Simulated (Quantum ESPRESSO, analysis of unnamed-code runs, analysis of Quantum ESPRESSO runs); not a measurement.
# Reproducing a measured charge-transition level: Mn on the Ga site in GaP (Quantum ESPRESSO), part 2 of 4

How near does this set-up come to the measured charge-transition level? Subject: Mn on the Ga site in GaP. Set-up: PBE, GBRV 1.5 PBE, 64-site cell, PBE lattice, k: the zone centre alone then 2x2x2 shifted, symmetric start, dielectric constants 9.1 and 11.1 (handbook). The model is a cell of 64 host atoms with 1 Ga taken out and 1 Mn put in. The level is the Fermi energy at which two charge states have equal formation energy, after a correction for the images of the charge. Another start tests whether the structure found is the lowest.

Quantum ESPRESSO 7.5; PBE, GBRV 1.5 PBE, 64-site cell, PBE lattice, k: the zone centre alone then 2x2x2 shifted, symmetric start, dielectric constants 9.1 and 11.1 (handbook).

So far: The starting structure; Relaxation, charge 0.

## (2) Relaxation, charge 0 (continued)

Level of this step: Quantum ESPRESSO plane-wave DFT, PBE, GBRV 1.5 PBE potentials; relaxation of all atoms of a defect supercell (Quantum ESPRESSO).

The steps of the relaxation:

| step | energy less that of the first step (eV) |
| --- | --- |
| 0 | 0.0000 |
| 1 | -0.0051 |
| 2 | -0.0090 |
| 3 | -0.0127 |
| 4 | -0.0149 |
| 5 | -0.0153 |

The atoms that moved most (Å):

| atom | dx | dy | dz | length |
| --- | --- | --- | --- | --- |
| P16 | 0.012 | -0.012 | -0.012 | 0.021 |
| P23 | 0.012 | 0.012 | 0.012 | 0.021 |
| P61 | -0.012 | -0.012 | 0.012 | 0.021 |
| P38 | -0.012 | 0.012 | -0.012 | 0.021 |
| Ga42 | -0.007 | -0.007 | -0.007 | 0.012 |
| Ga44 | -0.007 | -0.007 | -0.007 | 0.012 |
| Ga28 | 0.007 | -0.007 | 0.007 | 0.012 |
| Ga27 | 0.007 | -0.007 | 0.007 | 0.012 |

Neighbours of Mn57 at the end:

| atom | distance (Å) |
| --- | --- |
| P16 | 2.358 |
| P38 | 2.358 |
| P23 | 2.358 |
| P61 | 2.358 |
| Ga60 | 3.876 |
| Ga59 | 3.876 |
| Ga58 | 3.876 |
| Ga42 | 3.876 |
| Ga44 | 3.876 |
| Ga28 | 3.876 |
| Ga27 | 3.876 |
| Ga51 | 3.876 |
| Ga50 | 3.876 |
| Ga19 | 3.876 |
| Ga12 | 3.876 |
| Ga34 | 3.876 |

Read from the output:

| Property | Result |
| --- | --- |
| total moment | 4.000 μB |
| integral of the absolute spin density | 4.602 μB |

From the first step to the last the energy fell by 0.015 eV, and the largest move was 0.021 Å (P16 and 3 other atoms alike).

## (3) Single point, charge 0

The relaxed structure is kept, and the final numbers are taken at the final level and k-points.

This step: Quantum ESPRESSO plane-wave DFT, PBE, GBRV 1.5 PBE potentials; single point of a defect supercell.

Contents of pw.in:

```
&CONTROL
  calculation = 'scf'
  prefix = 'pwscf'
  outdir = './tmp'
  pseudo_dir = './pseudo'
  tprnfor = .true.
  disk_io = 'low'
/
&SYSTEM
  ibrav = 0
  nat = 64
  ntyp = 3
  ecutwfc = 45
  ecutrho = 360
  nbnd = 388
  occupations = 'smearing'
  smearing = 'fd'
  degauss = 0.00073499
  nspin = 2
  starting_magnetization(1) = 0.0263
  starting_magnetization(2) = 0.1
  starting_magnetization(3) = 0.0333
  tot_magnetization = 4
/
&ELECTRONS
  conv_thr = 6d-08
  electron_maxstep = 100
  mixing_beta = 0.3
/
ATOMIC_SPECIES
Ga    69.7230 ga_pbe_v1.4.uspp.F.UPF
P     30.9738 p_pbe_v1.5.uspp.F.UPF
Mn    54.9380 mn_pbe_v1.5.uspp.F.UPF
CELL_PARAMETERS angstrom
  10.9900019480    0.0000000000    0.0000000000
   0.0000000000    0.0000000000  -10.9900019480
   0.0000000000   10.9900019480    0.0000000000
ATOMIC_POSITIONS crystal
Ga     0.0000000000    0.0000000000    0.0000000000
Ga     0.0000329490    0.2500330053    0.2500330053
[... 13 atom lines left out ...]
P      0.3761103605    0.3761103605    0.6238896395
[... 6 atom lines left out ...]
P      0.3761103605    0.6238896395    0.3761103605
[... 3 atom lines left out ...]
Ga     0.2505951626    0.4993377268    0.7494048374
Ga     0.2505951626    0.7494048374    0.4993377268
[... 9 atom lines left out ...]
P      0.6238896395    0.3761103605    0.3761103605
[... 3 atom lines left out ...]
Ga     0.4993377268    0.2505951626    0.7494048374
[... 8 atom lines left out ...]
Ga     0.7494048374    0.4993377268    0.2505951626
[... 5 atom lines left out ...]
Mn     0.5000000000    0.5000000000    0.5000000000
Ga     0.5006622732    0.7494048374    0.7494048374
Ga     0.7494048374    0.5006622732    0.7494048374
Ga     0.7494048374    0.7494048374    0.5006622732
P      0.6238896395    0.6238896395    0.6238896395
[... 2 atom lines left out ...]
P      0.8753108416    0.8753108416    0.6250812304
K_POINTS automatic
2 2 2 1 1 1
```

Contents of pp_potential.in:

```
&INPUTPP
  prefix = 'pwscf'
  outdir = './tmp'
  filplot = 'potential.dat'
  plot_num = 11
/
&PLOT
  nfile = 1
  filepp(1) = 'potential.dat'
  iflag = 3
  output_format = 6
  fileout = 'potential.cube'
/
```

Started as:

```
$ OMP_NUM_THREADS=1 mpirun -n 4 pw.x -nk 2 -in pw.in > pw.out
$ OMP_NUM_THREADS=1 mpirun -n 4 pp.x -in pp_potential.in > pp_potential.out
```

What it wrote:

```text
[banner, memory and clock lines left out]
          URL

     Message from routine setup:
     using ibrav=0 with symmetry is DISCOURAGED, use correct ibrav instead

     bravais-lattice index     =            0
     lattice parameter (alat)  =      20.7681  a.u.
     unit-cell volume          =    8957.5638 (a.u.)^3
     number of atoms/cell      =           64
     number of atomic types    =            3
     number of electrons       =       764.00 (up: 384.00, down: 380.00)
     number of Kohn-Sham states=          388
     kinetic-energy cutoff     =      45.0000  Ry
     charge density cutoff     =     360.0000  Ry
     scf convergence threshold =      6.0E-08
     mixing beta               =       0.3000
     number of iterations used =            8  plain     mixing
     Exchange-correlation=  SLA  PW   PBX  PBC
                           (   1   4   3   4   0   0   0)

     celldm(1)=  20.768094  celldm(2)=   0.000000  celldm(3)=   0.000000
     celldm(4)=   0.000000  celldm(5)=   0.000000  celldm(6)=   0.000000

     crystal axes: (cart. coord. in units of alat)
               a(1) = (   1.000000   0.000000   0.000000 )
               a(2) = (   0.000000   0.000000  -1.000000 )
               a(3) = (   0.000000   1.000000   0.000000 )

     reciprocal axes: (cart. coord. in units 2 pi/alat)
               b(1) = (  1.000000 -0.000000  0.000000 )
               b(2) = (  0.000000  0.000000 -1.000000 )
               b(3) = ( -0.000000  1.000000  0.000000 )

     PseudoPot. # 1 for Ga read from file:
     ga_pbe_v1.4.uspp.F.UPF
     Pseudo is Ultrasoft + core correction, Zval = 19.0
     Generated by new atomic code, or converted to UPF format
     Using radial grid of  871 points,  6 beta functions with:
                l(1) =   0
                l(2) =   0
                l(3) =   1
                l(4) =   1
                l(5) =   2
                l(6) =   2
     Q(r) pseudized with  8 coefficients,  rinner =    1.250   1.250   1.250
                                                       1.250   1.250

     PseudoPot. # 2 for P  read from file:
     p_pbe_v1.5.uspp.F.UPF
     Pseudo is Ultrasoft + core correction, Zval =  5.0
     Generated by new atomic code, or converted to UPF format
     Using radial grid of  903 points,  6 beta functions with:
                l(1) =   0
                l(2) =   0
                l(3) =   1
                l(4) =   1
[...]
Q(r) pseudized with  8 coefficients,  rinner =    1.300   1.300   1.300
                                                       1.300   1.300

     PseudoPot. # 3 for Mn read from file:
     mn_pbe_v1.5.uspp.F.UPF
     Pseudo is Ultrasoft + core correction, Zval = 15.0
     Generated by new atomic code, or converted to UPF format
     Using radial grid of  859 points,  6 beta functions with:
[...]
l(2) =   0
                l(3) =   1
                l(4) =   1
                l(5) =   2
                l(6) =   2
     Q(r) pseudized with  8 coefficients,  rinner =    0.950   0.950   0.950
                                                       0.950   0.950

     atomic species   valence    mass     pseudopotential
     Ga               19.00    69.72300     Ga( 1.00)
     P                 5.00    30.97380     P ( 1.00)
     Mn               15.00    54.93800     Mn( 1.00)

     Starting magnetic structure
     atomic species   magnetization
     Ga              0.026
     P               0.100
     Mn              0.033

     24 Sym. Ops. (no inversion) found

   Cartesian axes

     site n.     atom                  positions (alat units)
         1        Ga     tau(   1) = (   0.0000000   0.0000000   0.0000000  )
         2        Ga     tau(   2) = (   0.0000329   0.2500330  -0.2500330  )
         3        Ga     tau(   3) = (   0.2500330   0.2500330  -0.0000329  )
         4        Ga     tau(   4) = (   0.2500330   0.0000329  -0.2500330  )
         5        P      tau(   5) = (   0.1249979   0.1249979  -0.1249979  )
         6        P      tau(   6) = (   0.1251161   0.3750133  -0.3750133  )
         7        P      tau(   7) = (   0.3750133   0.3750133  -0.1251161  )
         8        P      tau(   8) = (   0.3750133   0.1251161  -0.3750133  )
         9        Ga     tau(   9) = (   0.0000000   0.5000000   0.0000000  )
        10        Ga     tau(  10) = (  -0.0000329   0.7499670  -0.2500330  )
        11        Ga     tau(  11) = (   0.2500330   0.7499670   0.0000329  )
        12        Ga     tau(  12) = (   0.2505952   0.5006623  -0.2505952  )
        13        P      tau(  13) = (   0.1246892   0.6250812  -0.1246892  )
        14        P      tau(  14) = (   0.1246892   0.8753108  -0.3749188  )
        15        P      tau(  15) = (   0.3749188   0.8753108  -0.1246892  )
        16        P      tau(  16) = (   0.3761104   0.6238896  -0.3761104  )
        17        Ga     tau(  17) = (   0.0000000   0.0000000  -0.5000000  )
        18        Ga     tau(  18) = (  -0.0000329   0.2500330  -0.7499670  )
[...]
21        P      tau(  21) = (   0.1246892   0.1246892  -0.6250812  )
        22        P      tau(  22) = (   0.1246892   0.3749188  -0.8753108  )
[...]
total energy              =  -13585.27118763 Ry
     estimated scf accuracy    <       0.25342855 Ry

     total magnetization       =     4.00 Bohr mag/cell
     absolute magnetization    =     4.23 Bohr mag/cell

[...]
total energy              =  -13585.29787693 Ry
[...]
iteration # 19     ecut=    45.00 Ry     beta= 0.30
     Davidson diagonalization with overlap
     ethr =  6.52E-08,  avg # of iterations =  3.5

     total energy              =  -13585.29792616 Ry
     estimated scf accuracy    <       0.00002970 Ry

     total magnetization       =     4.00 Bohr mag/cell
     absolute magnetization    =     4.57 Bohr mag/cell

     iteration # 20     ecut=    45.00 Ry     beta= 0.30
     Davidson diagonalization with overlap
     ethr =  3.89E-09,  avg # of iterations =  8.0

     total energy              =  -13585.29795205 Ry
     estimated scf accuracy    <       0.00001249 Ry

     total magnetization       =     4.00 Bohr mag/cell
     absolute magnetization    =     4.57 Bohr mag/cell

     iteration # 21     ecut=    45.00 Ry     beta= 0.30
     Davidson diagonalization with overlap
     ethr =  1.63E-09,  avg # of iterations =  5.0

     total energy              =  -13585.29795426 Ry
     estimated scf accuracy    <       0.00000835 Ry

     total magnetization       =     4.00 Bohr mag/cell
     absolute magnetization    =     4.57 Bohr mag/cell

     iteration # 22     ecut=    45.00 Ry     beta= 0.30
     Davidson diagonalization with overlap
     ethr =  1.09E-09,  avg # of iterations =  5.0

     total energy              =  -13585.29795620 Ry
     estimated scf accuracy    <       0.00000611 Ry

     total magnetization       =     4.00 Bohr mag/cell
     absolute magnetization    =     4.57 Bohr mag/cell

     iteration # 23     ecut=    45.00 Ry     beta= 0.30
     Davidson diagonalization with overlap
     ethr =  8.00E-10,  avg # of iterations =  3.5

     Magnetic moment per site  (integrated on atomic sphere of radius R)
     atom   1 (R=0.089)  charge= 16.9019  magn= -0.0006
     atom   2 (R=0.089)  charge= 16.9018  magn= -0.0002
     atom   3 (R=0.089)  charge= 16.9018  magn= -0.0002
     atom   4 (R=0.089)  charge= 16.9018  magn= -0.0002
     atom   5 (R=0.089)  charge=  2.8482  magn= -0.0051
     atom   6 (R=0.089)  charge=  2.8464  magn= -0.0022
     atom   7 (R=0.089)  charge=  2.8464  magn= -0.0022
     atom   8 (R=0.089)  charge=  2.8464  magn= -0.0022
     atom   9 (R=0.089)  charge= 16.9053  magn=  0.0023
     atom  10 (R=0.089)  charge= 16.9018  magn= -0.0002
[...]
atom  60 (R=0.089)  charge= 16.8992  magn=  0.0068
     atom  61 (R=0.089)  charge=  2.8572  magn= -0.0228
     atom  62 (R=0.089)  charge=  2.8467  magn= -0.0009
     atom  63 (R=0.089)  charge=  2.8467  magn= -0.0009
     atom  64 (R=0.089)  charge=  2.8467  magn= -0.0009

     End of self-consistent calculation

 ------ SPIN UP ------------

          k = 0.2500 0.2500-0.2500 ( 45665 PWs)   bands (ev):

   -86.6311 -86.6311 -86.6311 -86.6234 -86.6234 -86.6234 -86.6233 -86.6233
   -86.6233 -86.6225 -86.6225 -86.6225 -86.6224 -86.6224 -86.6224 -86.6224
   -86.6224 -86.6224 -86.6224 -86.6224 -86.6224 -86.6218 -86.6218 -86.6218
   -86.6217 -86.6217 -86.6217 -86.6217 -86.6217 -86.6217 -86.6217 -86.6217
   -86.6217 -86.6217 -86.6216 -86.6216 -86.6216 -86.6216 -86.6216 -86.6216
   -86.6216 -86.6216 -86.6216 -86.6216 -86.6216 -86.6215 -86.6215 -86.6215
   -86.5965 -86.5965 -86.5965 -86.5960 -86.5960 -86.5960 -86.5960 -86.5960
   -86.5960 -86.5959 -86.5959 -86.5959 -86.5958 -86.5958 -86.5958 -86.5958
   -86.5958 -86.5958 -86.5957 -86.5957 -86.5957 -86.5936 -86.5936 -86.5936
   -86.5936 -86.5936 -86.5936 -86.5935 -86.5935 -86.5935 -86.5935 -86.5934
[...]
7.6047   9.1633   9.3781   9.3988

 ------ SPIN DOWN ----------

          k = 0.2500 0.2500-0.2500 ( 45665 PWs)   bands (ev):

[...]
5.1297   5.3381   5.3381   5.3860   5.3860   5.4011   5.4469   5.4671
     5.4752   5.4752   5.7001   5.7001   5.7196   5.7196   5.7214   5.7380
     5.7507   5.7719   5.7719   5.8505   5.9841   5.9841   6.0151   6.2609
     6.2609   6.3015   6.3040   6.3390   6.3390   6.4056   6.4056   6.6504
     6.6504   6.7146   7.0978   7.0978   8.5605   8.5605   8.7820   9.0290
     9.0290   9.1926   9.4372   9.4858

     the spin up/dw Fermi energies are     7.6047    8.0808 ev

!    total energy              =  -13585.29795716 Ry
     estimated scf accuracy    <       0.00000005 Ry
     smearing contrib. (-TS)   =      -0.00101891 Ry
     internal energy E=F+TS    =  -13585.29693824 Ry

     The total energy is F=E-TS. E is the sum of the following terms:
     one-electron contribution =  -12532.70193828 Ry
     hartree contribution      =    6524.75790444 Ry
     xc contribution           =   -1721.33674601 Ry
     ewald contribution        =   -5856.01615839 Ry

     total magnetization       =     4.00 Bohr mag/cell
     absolute magnetization    =     4.57 Bohr mag/cell

     convergence has been achieved in  23 iterations

     Forces acting on atoms (cartesian axes, Ry/au):

     atom    1 type  1   force =     0.00000000    0.00000000    0.00000000
     atom    2 type  1   force =     0.00028884   -0.00002238    0.00002238
     atom    3 type  1   force =    -0.00002238   -0.00002238   -0.00028884
     atom    4 type  1   force =    -0.00002238    0.00028884    0.00002238
     atom    5 type  2   force =     0.00004690    0.00004690   -0.00004690
     atom    6 type  2   force =     0.00076487    0.00047618   -0.00047618
     atom    7 type  2   force =     0.00047618    0.00047618   -0.00076487
     atom    8 type  2   force =     0.00047618    0.00076487   -0.00047618
     atom    9 type  1   force =     0.00000000    0.00000000    0.00000000
     atom   10 type  1   force =    -0.00028884    0.00002238    0.00002238
[...]
atom   60 type  1   force =     0.00127442   -0.00081224   -0.00127442
     atom   61 type  2   force =    -0.00103779   -0.00103779    0.00103779
     atom   62 type  2   force =     0.00007404   -0.00125906    0.00125906
     atom   63 type  2   force =    -0.00125906   -0.00125906   -0.00007404
     atom   64 type  2   force =    -0.00125906    0.00007404    0.00125906

     Total force =     0.010556     Total SCF correction =     0.000305
```

Numbers from this step:

```yaml
total_moment: 4.000 μB
integral_of_the_absolute_spin_density: 4.571 μB
```

[end of part 2 of 4]

[Logs are printed without paths, hosts, clocks, repeated set-up lines and the standing remarks that a program may print on its own settings, such as how far it seeks lower states.]

[Hosts, paths, dates, database ids (printed as entryN), source tags and the programs' standing remarks are cut or masked in the printed files.]

[For some hosts the program warned that the k-mesh of the response run may be too coarse for force constants and the static dielectric constant; such warnings are not shown here.]
